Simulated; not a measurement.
Input

```yaml
crystal:
  lattice:
    - [2.7398681397, 0.0, 0.0]
    - [-1.3699340699, 2.372795412, 0.0]
    - [0.0, 0.0, 10.0594271697]
  atoms:
    - { symbol: Nb, position: [1.0, 0.0, 0.0] }
    - { symbol: Nb, position: [1.0, 1.0, 0.5] }
    - { symbol: Nb, position: [0.3333333333, 0.6666666667, 0.25] }
    - { symbol: Nb, position: [0.6666666667, 0.3333333333, 0.75] }
hamiltonian:
  xc: r2scan
  pseudopotentials:
    kind: paw
    paw:
      Nb: "pseudopotentials/Nb.paw"
basis:
  ecutwfc: 500
  fft_grid_basis: typed
kpoints:
  mp_grid: { grid: [14, 14, 4], shift: [0, 0, 0] }
magnetization:
  spin_polarized: false
scf:
  occupations: { method: fermi_dirac, width: 0.1 }
  lower_state_search: "off"
output:
  stress: true
```

and its output:

```
Engine: dft, x86_64-unknown-linux-gnu
Pseudopotentials: kind: paw
Pseudopotential: Nb, paw, valence charge 13, recommended cutoff 500 eV (meta_gga) 
Functional definition: r2SCAN
  parameter k0 = 0.174
  parameter k1 = 0.065
  parameter a1 = 4.9479
  exchange = r2scan_x(k0 = k0, k1 = k1, a1 = a1)
  correlation = r2scan_c
Crystal: 4 atoms, lattice volume = 65.398 Å³
Basis set: ecut = 500 eV, 1609 PW (Γ), exchange–correlation on 80×80×300 points (64 copies of the dense FFT grid, shifted against one another)
Bands: 32, of which v1, the nominal top of the filled ones, is band 26 counted from 1 (25 counted from 0)
Symmetry: 24 space group operations
Space group: P63/mmc (ITA 194), of the structure as read, at distance tolerance 4.0e-5 Å
k-points: 72 of 784
Non-local potential: Nb, projectors of the file, l = 0: 3, l = 1: 2, l = 2: 2, l = 3: 1
PAW form: soft (Blöchl's): semilocal exchange-correlation on the pseudo side does not see the compensation charge
PAW frozen core: Nb, regenerated for the run's functional (the file was generated under x = pbe(κ = 0.804, μ = 0.2195149727645171), c = pbe(β = 0.06672455060314922))
PAW one-centre angular grid: Nb, 590 points (default); XC on 160 Gauss nodes
Initial density: superposition of atomic densities (neutral atoms: chi_scale 0, normalization atom), corrected by the library's trained network
Initial wavefunctions: pseudopotential atomic-orbital guess
Functional: x = r2scan, c = r2scan; τ floored in thin density (d = 2e-4 eV/Å³)
SCF iter   1: F=-18252.724612 eV  HF=-18252.713525 eV  |F-HF|=1.11e-2  |Δ(HF+E_count)|=         —  Δρ=9.51e-3  dr2=3.31e-2  dr2_τ=6.37e-2  ethr=1.77e-3  ⟨swp⟩=5.4  Hψ=20728  notcnv=0  defer=60
automatic band count: the SCF goes on with 38 bands, as 32 were too few: the levels above may hold too much charge
SCF iter   2: F=-18252.734371 eV  HF=-18252.735344 eV  |F-HF|=9.74e-4  |Δ(HF+E_count)|=   2.18e-2  Δρ=5.45e-3  dr2=8.84e-3  dr2_τ=7.54e-4  ethr=6.37e-5  ⟨swp⟩=2.3  Hψ=5127  notcnv=0  defer=90
SCF iter   3: F=-18252.587951 eV  HF=-18252.751642 eV  |F-HF|=1.64e-1  |Δ(HF+E_count)|=   1.63e-2  Δρ=7.50e-3  dr2=1.74e-1  dr2_τ=5.74e-3  ethr=1.70e-5  ⟨swp⟩=2.0  Hψ=5216  notcnv=0  defer=92  recentre
SCF iter   4: F=-18252.735676 eV  HF=-18252.736065 eV  |F-HF|=3.89e-4  |Δ(HF+E_count)|=   1.56e-2  Δρ=8.47e-4  dr2=7.16e-4  dr2_τ=4.04e-5  ethr=1.70e-5  ⟨swp⟩=2.0  Hψ=3959  notcnv=0  defer=92
SCF iter   5: F=-18252.736136 eV  HF=-18252.736141 eV  |F-HF|=4.52e-6  |Δ(HF+E_count)|=   7.53e-5  Δρ=1.99e-4  dr2=2.58e-5  dr2_τ=3.89e-6  ethr=1.38e-6  ⟨swp⟩=1.3  Hψ=3289  notcnv=0  defer=91
SCF iter   6: F=-18252.736148 eV  HF=-18252.736148 eV  |F-HF|=3.85e-7  |Δ(HF+E_count)|=   7.32e-6  Δρ=7.18e-5  dr2=2.28e-6  dr2_τ=2.19e-7  ethr=4.96e-8  ⟨swp⟩=2.0  Hψ=3409  notcnv=0  defer=125
SCF iter   7: F=-18252.736149 eV  HF=-18252.736149 eV  |F-HF|=8.14e-8  |Δ(HF+E_count)|=   1.08e-6  Δρ=2.10e-5  dr2=1.63e-7  dr2_τ=1.47e-8  ethr=4.39e-9  ⟨swp⟩=2.5  Hψ=4046  notcnv=0  defer=125
SCF iter   8: F=-18252.736149 eV  HF=-18252.736149 eV  |F-HF|=2.94e-9  |Δ(HF+E_count)|=   1.15e-7  Δρ=3.65e-6  dr2=4.24e-9  dr2_τ=4.51e-10  ethr=1.92e-10  ⟨swp⟩=4.0  Hψ=7574  notcnv=0
SCF 1 converged in 8 iterations: F = -18252.736149 eV  dr2 = 4.24e-9
SCF converged after 8 iterations
Free energy (F): -18252.736149 eV
Harris-Foulkes:  -18252.736149 eV  (|F-HF|=2.94e-9)
Internal energy: -18252.587826 eV  (E = F + TS)
E sigma→0 (E₀):  -18252.661988 eV
Entropy (-TS):   -0.148323 eV (-37.081 meV/atom)
Fermi energy:    20.238616 eV
--- Per-component energies (eV) ---
  E_band       = -202.039711
  E_kinetic    = 1597.871557
  E_local      = -2564.435435  (includes V_loc(G=0)·N_el)
  E_nonlocal   = 481.984274
  E_hartree    = 807.877514
  E_xc         = -685.251956
  E_vxc        = -957.197940  (∫ρ·V_xc dr)
  E_paw        = -12363.237320  (= ΣΔE_a)
  E_vpaw       = -436.445528  (= ΣTr[D̂ρ^β])
  E_aug_tail   = 0.000017  (compensation charges beyond the density's cutoff)
  E_vtau       = 60.429222  (kinetic-family band-sum trace: ∫τ·v_τ [+ j·A + Jᵃ·Aᵃ] dr)
  E_ewald      = -5526.626753
  E_core_change = -0.769723  (= ΣΔE_core)
  E_smearing   = -0.148323  (= −TS)
  E_closure    = -0.000000  (closes the sum)
  Σ components = -18252.736149   (vs F -18252.736149, Δ=0.00e0)
--- Stress (GPa, compression-positive) ---
       27.217693       0.000000      -0.000000
        0.000000      27.217693      -0.000000
       -0.000000      -0.000000      25.678817
  P = ⅓ Tr σ = 26.7047 GPa (267.047 kbar)
```

Launched by

```sh
dft run input.yaml --threads 1 --pin off --max-ram 3584MiB --backend cpu --events-out ev --progress --plain --runs-dir out
```

On 1 thread of Intel(R) Xeon(R) Platinum 8259CL CPU @ 2.50GHz (Skylake/Cascade Lake) (shared host) this took about 28 s of wall time and 28 s of CPU time.
